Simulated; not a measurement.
# MnSi (Pm-3m): elastic constants with PBEsol

Aim: the elastic constants of MnSi with PBEsol.

All numbers are computed with an electronic-structure code; they aren't measurements. Logs are shortened: lines on timing, memory, paths and dates and some standing lists are left out, and cuts for length are marked.

## 1. The structure

The structure is cubic, space group Pm-3m (No. 221). The conventional cell has a = 2.987 Å, b = 2.987 Å, c = 2.987 Å, α = 90.00°, β = 90.00°, γ = 90.00°. Mn (site symmetry m-3m) has 8 Si at 2.59 Å as nearest neighbours. Around Si (site symmetry m-3m) lie 8 Mn at 2.59 Å.

The cell was built by a generator and needn't be a form met in nature.

## 2. Elastic constants, PBEsol, collinear spin, ferromagnetic start

The input, input.yaml:

```yaml
crystal:
  lattice:
    - [2.98743146, 0.0, 0.0]
    - [0.0, 2.98743146, 0.0]
    - [0.0, 0.0, 2.98743146]
  atoms:
    - { symbol: Mn, position: [0.5, 0.5, 0.5], spin: 4.0 }
    - { symbol: Si, position: [0.0, 0.0, 0.0] }
hamiltonian:
  xc: pbesol
  pseudopotentials: { kind: paw }
magnetization:
  spin_polarized: true
kpoints:
  mp_grid: { grid: [7, 7, 7] }
scf:
  occupations: { method: fermi_dirac, width: 0.05 }
output:
  forces: true
  stress: true
elastic:
  mode: clamped_ion
  stencil: two_point
```

Potentials or basis: built-in PAW.

The run is started by

```console
dft run input.yaml --threads 2 --pin off --max-ram 5632MiB --backend cpu --events-out ev --progress --plain --runs-dir out
```

What it wrote:

```text
Warning: RAYON_NUM_THREADS=2 ignored (pool sized by the plan → 2); use --threads N
Engine: dft, aarch64-unknown-linux-gnu
Pseudopotentials: kind: paw
Pseudopotential: Mn, paw, valence charge 15, recommended cutoff 420 eV (normal), Mn.paw
Pseudopotential: Si, paw, valence charge 4, recommended cutoff 420 eV (normal), Si.paw
Functional definition: PBEsol
  exchange = pbesol_x
  correlation = pbesol_c
Crystal: 2 atoms, lattice volume = 26.662 Å³
Basis set: ecut = 420 eV, 485 PW (Γ), exchange–correlation on 48×48×48 points (8 copies of the dense FFT grid, shifted against one another)
Bands: 16, of which v1, the nominal top of the filled ones, is band 10 counted from 1 (9 counted from 0)
Symmetry: 48 space group operations
Space group: Pm-3m (ITA 221), of the structure as read, at distance tolerance 3.0e-5 Å
Magnetic group: BNS 221.92 (UNI 1594), of the structure as read, at distance tolerance 3.0e-5 Å
k-points: 20 of 343
Non-local potential: Mn, projectors of the file, l = 0: 3, l = 1: 2, l = 2: 3, l = 3: 1
Non-local potential: Si, projectors of the file, l = 0: 2, l = 1: 2, l = 2: 2
PAW form: soft (Blöchl's): semilocal exchange-correlation on the pseudo side does not see the compensation charge
PAW frozen core: Mn, regenerated for the run's functional, and the local potential with it (the file was generated under x = pbe(κ = 0.804, μ = 0.2195149727645171), c = pbe(β = 0.06672455060314922))
PAW frozen core: Si, regenerated for the run's functional, and the local potential with it (the file was generated under x = pbe(κ = 0.804, μ = 0.2195149727645171), c = pbe(β = 0.06672455060314922))
PAW one-centre angular grid: Mn, 590 points (default); XC on 64 Gauss nodes
PAW one-centre angular grid: Si, 110 points (default); XC on 64 Gauss nodes
Initial density: superposition of atomic densities (chi_scale 0.1, normalization cell)
Starting moments: Σ|m| = 4 μB on 1 of 2 sites
Initial wavefunctions: pseudopotential atomic-orbital guess
Functional: x = pbesol(κ = 0.804, μ = 0.12345679012345678), c = pbesol(β = 0.046)
SCF 1 converged in 18 iterations: F = -4490.491649 eV  dr2 = 2.84e-9
a single point of the input's cell can leave the moments in the input for a lower state (scf.lower_state_search): this run first made a single point of its cell. This run's own SCFs start from the density of the state that the single point found, with the moments in the input. The single point stayed on the moments in the input.
Initial density: read from a saved state, or passed on in memory by an earlier SCF of this step, an earlier step, the calling program or the single point that the run made first
Stability of the state it starts from, as read at its close in the collinear treatment: not read negative (Ritz values of 1 − χ₀K, real part plus size of imaginary part, from 0.69 to 0.82, by its mixing steps under the symmetry group of the SCF that read it); its run was given moments
Starting moments: Σ|m| = 4 μB on 1 of 2 sites; this step starts from the density that it was given
iter 1 solved again at ethr=2.15e-8 eV; its pass at ethr=3.10e-3 eV (dr2=4.08e-6 eV) is discarded
SCF iter   1: F=—  HF=-4490.491649 eV  |F-HF|=—  |Δ(HF+E_count)|=         —  Δρ=1.22e-6 (↑1.22e-6 ↓1.08e-6)  dr2=1.73e-10  dr2_m=2.79e-10  M=0.911 μB ∫|m|=1.078 μB  β_m=0.65  ethr=2.15e-8  ⟨swp⟩=3.0  Hψ=5023  notcnv=0
eigensolver tolerance schedule: the retry pair's looser diagonalisation over-reported the residual by 23572.48 of it (diagonalisation noise at 0.20 of the residual, at the tolerance the schedule requests for it); recorded, not acted on — ethr = c·dr2/N_el stays at c = 1.0e-1
preconditioner: auto → none  [metal: Δε(μ)=0.071 eV  Ē_g=8.739 eV  σ=0.050 eV  W_gap=0.34  n_scr=0 (ndim 8)  ℏωp=23.9 eV  f_vac=0.000  D(μ)=2.28/eV (n_scr^D=26)]
SCF iter   2: F=—  HF=-4490.491649 eV  |F-HF|=—  |Δ(HF+E_count)|=   1.52e-7  Δρ=9.28e-7 (↑9.28e-7 ↓4.86e-7)  dr2=1.02e-10  dr2_m=1.03e-10  M=0.911 μB ∫|m|=1.078 μB  β_m=0.47  ethr=9.11e-13 (applied; sched 1.00e-12)  ⟨swp⟩=2.4  Hψ=1110  notcnv=0
SCF iter   3: F=—  HF=-4490.491649 eV  |F-HF|=—  |Δ(HF+E_count)|=  2.91e-11  Δρ=5.41e-7 (↑4.30e-7 ↓5.41e-7)  dr2=2.37e-11  dr2_m=5.07e-11  M=0.911 μB ∫|m|=1.078 μB  β_m=0.58  ethr=5.39e-13 (applied; sched 1.00e-12)  ⟨swp⟩=2.1  Hψ=992  notcnv=0
SCF iter   4: F=—  HF=-4490.491649 eV  |F-HF|=—  |Δ(HF+E_count)|=  7.55e-11  Δρ=3.75e-7 (↑3.75e-7 ↓2.08e-7)  dr2=1.09e-11  dr2_m=1.85e-11  M=0.911 μB ∫|m|=1.078 μB  β_m=0.72  ethr=1.25e-13 (applied; sched 1.00e-12)  ⟨swp⟩=2.0  Hψ=1017  notcnv=0
SCF iter   5: F=—  HF=-4490.491649 eV  |F-HF|=—  |Δ(HF+E_count)|=  1.09e-11  Δρ=1.54e-7 (↑1.54e-7 ↓9.22e-8)  dr2=1.57e-12  dr2_m=3.63e-12  M=0.911 μB ∫|m|=1.078 μB  β_m=0.66  ethr=5.75e-14 (applied; sched 1.00e-12)  ⟨swp⟩=2.4  Hψ=921  notcnv=0
SCF iter   6: F=—  HF=-4490.491649 eV  |F-HF|=—  |Δ(HF+E_count)|=  3.64e-12  Δρ=3.42e-8 (↑3.41e-8 ↓3.42e-8)  dr2=6.74e-14  dr2_m=2.55e-13  M=0.911 μB ∫|m|=1.078 μB  β_m=0.72  ethr=8.29e-15 (applied; sched 1.00e-12)  ⟨swp⟩=2.1  Hψ=821  notcnv=0
SCF iter   7: F=—  HF=-4490.491649 eV  |F-HF|=—  |Δ(HF+E_count)|=  1.82e-12  Δρ=9.64e-9 (↑5.07e-9 ↓9.64e-9)  dr2=2.56e-14  dr2_m=5.46e-15  M=0.911 μB ∫|m|=1.078 μB  β_m=0.86  ethr=5.26e-16 (applied; sched 1.00e-12)  ⟨swp⟩=2.0  Hψ=860  notcnv=0
SCF iter   8: F=-4490.491649 eV  HF=-4490.491649 eV  |F-HF|=0.00e0  |Δ(HF+E_count)|=    0.00e0  Δρ=1.00e-8 (↑7.82e-9 ↓1.00e-8)  dr2=8.70e-14  dr2_m=3.83e-16  M=0.911 μB ∫|m|=1.078 μB  ethr=1.00e-12  ⟨swp⟩=2.0  Hψ=1834  notcnv=0
[... 57 lines left out ...]
SCF iter   5: F=—  HF=-4490.491661 eV  |F-HF|=—  |Δ(HF+E_count)|=  3.17e-10  Δρ=8.95e-7 (↑8.95e-7 ↓5.70e-7)  dr2=2.81e-11  dr2_m=1.15e-10  M=0.911 μB ∫|m|=1.078 μB  β_m=0.68  ethr=2.45e-13 (applied; sched 1.00e-12)  ⟨swp⟩=2.2  Hψ=3187  notcnv=0  defer=141
SCF iter   6: F=—  HF=-4490.491661 eV  |F-HF|=—  |Δ(HF+E_count)|=  6.46e-11  Δρ=2.35e-7 (↑1.95e-7 ↓2.35e-7)  dr2=3.18e-12  dr2_m=9.37e-12  M=0.911 μB ∫|m|=1.078 μB  β_m=0.74  ethr=1.48e-13 (applied; sched 1.00e-12)  ⟨swp⟩=2.2  Hψ=2715  notcnv=0  defer=142
SCF iter   7: F=—  HF=-4490.491661 eV  |F-HF|=—  |Δ(HF+E_count)|=  5.46e-12  Δρ=4.96e-8 (↑4.96e-8 ↓4.69e-8)  dr2=2.98e-13  dr2_m=4.34e-13  M=0.911 μB ∫|m|=1.078 μB  β_m=0.86  ethr=1.67e-14 (applied; sched 1.00e-12)  ⟨swp⟩=2.0  Hψ=3017  notcnv=0  defer=143
SCF iter   8: F=—  HF=-4490.491661 eV  |F-HF|=—  |Δ(HF+E_count)|=  9.09e-13  Δρ=2.67e-8 (↑7.30e-9 ↓2.67e-8)  dr2=1.06e-13  dr2_m=4.01e-14  M=0.911 μB ∫|m|=1.078 μB  β_m=0.87  ethr=1.00e-12  ⟨swp⟩=4.0  Hψ=5928  notcnv=0
SCF iter   9: F=-4490.491661 eV  HF=-4490.491661 eV  |F-HF|=9.09e-13  |Δ(HF+E_count)|=  1.82e-12  Δρ=2.04e-9 (↑2.04e-9 ↓1.77e-9)  dr2=7.93e-16  dr2_m=6.86e-16  M=0.911 μB ∫|m|=1.078 μB  ethr=1.00e-12  ⟨swp⟩=3.2  Hψ=5022  notcnv=0
SCF 6 converged in 9 iterations: F = -4490.491661 eV  dr2 = 7.93e-16
SCF converged after 8 iterations
Magnetization: 0.9112 μB (9.9556 up, 9.0444 down)
Absolute magnetization: 1.0778 μB (∫|ρ↑−ρ↓|, with the PAW one-centre terms)
Spin contamination: 0.0204 ħ² per cell (⟨S²⟩ above its minimum at these occupations)
Per-site moments (μB) at R_I (Å): [(0.9546501878250391, 1.0672165087752445), (-0.06360469522349035, 1.0672165087752445)]
Free energy (F): -4490.491649 eV
Harris-Foulkes:  -4490.491649 eV  (|F-HF|=0.00e0)
Internal energy: -4490.472769 eV  (E = F + TS)
E sigma→0 (E₀):  -4490.482209 eV
Entropy (-TS):   -0.018880 eV (-9.440 meV/atom)
Fermi energy:    13.598495 eV
--- Per-component energies (eV) ---
  E_band       = -220.099443
  E_kinetic    = 348.191041
  E_local      = -2234.333548  (includes V_loc(G=0)·N_el)
  E_nonlocal   = 265.473281
  E_hartree    = 947.156991
  E_xc         = -168.296078
  E_vxc        = -192.989570  (∫ρ·V_xc dr)
  E_paw        = -1768.985549  (= ΣΔE_a)
  E_vpaw       = -300.754643  (= ΣTr[D̂ρ^β])
  E_aug_tail   = -0.000004  (compensation charges beyond the density's cutoff)
  E_ewald      = -1879.880115
  E_core_change = 0.201211  (= ΣΔE_core)
  E_smearing   = -0.018880  (= −TS)
  E_closure    = -0.000000  (closes the sum)
  Σ components = -4490.491649   (vs F -4490.491649, Δ=0.00e0)
--- Forces (eV/Å), atoms counted from 1 ---
  atom   1  Mn     0.00000000    -0.00000000     0.00000000
  atom   2  Si    -0.00000000    -0.00000000    -0.00000000
  max |Σ_I F_I| component: 8.05e-29 eV/Å
--- Stress (GPa, compression-positive) ---
      -32.169129      -0.000000       0.000000
        0.000000     -32.169129       0.000000
        0.000000       0.000000     -32.169129
  P = ⅓ Tr σ = -32.1691 GPa (-321.691 kbar)
--- Band table (eV; the first three rows and the last of 40) ---
  k-point 0 ↑: bands = ["-65.4896", "-34.3497", "-34.3497", "-34.3497", "1.5743", "11.0888", "11.0888", "13.2173", "13.2173", "13.2173", "16.4753", "16.4753", "16.4753", "21.5230", "21.5230", "23.3599"]
  k-point 1 ↑: bands = ["-65.4887", "-34.3619", "-34.3487", "-34.3487", "1.9109", "10.7870", "11.2048", "12.8811", "12.8811", "13.2435", "15.1166", "17.0989", "17.0989", "21.3668", "22.4200", "24.9705"]
  k-point 2 ↑: bands = ["-65.4866", "-34.3892", "-34.3463", "-34.3463", "2.8872", "9.2888", "11.4845", "12.3286", "12.3286", "13.3031", "14.1993", "18.5274", "18.5274", "20.9690", "23.0769", "25.9782"]
  k-point 19 ↓: bands = ["-64.4513", "-33.3955", "-33.3952", "-33.3952", "8.2777", "9.5015", "9.5015", "12.1776", "14.3263", "14.3263", "14.6530", "16.2356", "16.2356", "18.6828", "18.6828", "19.2078"]
--- Elastic constants: 2 strain directions × 2 members + reference (group order 48) ---
  dense FFT box of the reference and of every strained cell: 24×24×24
  strains applied: 11, 23; error gains: componentwise 1.00 (the most a stress slope's error grows in a printed constant), spectral 1.73 (1 for all six strains in a standard setting)
  C = ∂σ_k/∂η_j (tension-positive GPa; Voigt order 11 22 33 23 13 12):
       106.088     27.452     27.452     -0.000     -0.000     -0.000
        27.452    106.088     27.452     -0.000     -0.000     -0.000
        27.452     27.452    106.088     -0.000     -0.000     -0.000
         0.000      0.000     -0.000    -33.528      0.000     -0.000
        -0.000     -0.000      0.000     -0.000    -33.528     -0.000
         0.000     -0.000      0.000     -0.000     -0.000    -33.528
  reference stress σ⁰ (GPa):     32.169     32.169     32.169     -0.000     -0.000     -0.000
  C* (energy form; C + prestress term) asymmetry max|C*_kj − C*_jk| = 4.263e-14 GPa — a small one proves nothing (zero by symmetry where the batch's group is 432, −43m or m−3m); a large one is finite-difference/SCF noise where every solve meets its electron count
  moduli (Voigt/Reuss/Hill, GPa): K = 53.66/53.66/53.66   G = -4.39/-129.50/-66.94   E = -343.78   ν = 1.568
  mechanically stable: NO (min eigenvalue of sym C = -33.53 GPa)
  strain η (Voigt 11):  stress-route row diagonal C_11 = 106.09 GPa, energy-path curvature d²(F+E_count+ΔE)/dδ²/Ω₀ = 106.11 GPa
         δ    σ_11 (GPa)             F (eV)   n_scf  n_hpsi   n_pw
    -2.000e-3      31.9483       -4490.5023148      12   28792    528
     2.000e-3      32.3727       -4490.4809031       9   23285    529
  strain η (Voigt 23):  stress-route row diagonal C_44 = -33.53 GPa, energy-path curvature d²(F+E_count+ΔE)/dδ²/Ω₀ = -49.69 GPa
         δ    σ_23 (GPa)             F (eV)   n_scf  n_hpsi   n_pw
    -2.000e-3       0.0671       -4490.4916608      11   44417    528
     2.000e-3      -0.0671       -4490.4916608       9   39638    528
```

Run time: 7.7 s. Hardware: 2 threads of Arm Neoverse V2, shared host; peak memory 0.34 GiB.

Results:

```yaml
Free_energy: -4490.4916 eV
Pressure: -32.2 GPa
Band_gap_on_the_k_mesh: none (metal or under the smearing width)
Net_moment: 0.91 μB per cell
Absolute_moment: 1.08 μB per cell
Site_moments: Mn +0.95; Si -0.06 μB
Clamped-ion_elastic_constants_C11_C12_C44: 106, 27, -34 GPa
Voigt_bulk_modulus: 54 GPa
```

Elastic tensor in Voigt notation (GPa, ions clamped, in the Cartesian axes of the cell as first typed):
```
106  27  27   0   0   0
 27 106  27   0   0   0
 27  27 106   0   0   0
  0   0   0 -34   0   0
  0   0   0   0 -34   0
  0   0   0   0   0 -34
```

Caveat: the cell is more than 3 GPa from zero pressure, which shifts response properties; the pressure on the cell as given is tens of GPa; the elastic tensor has a negative eigenvalue, so either the cell is unstable as it stands or the mesh is too thin; the moment fell far below its start of 4 μB, so a state of higher moment may lie lower in energy; the PAW data sets come from PBE, with cores solved anew for the run's functional, which leaves a small shift of forces and pressure.
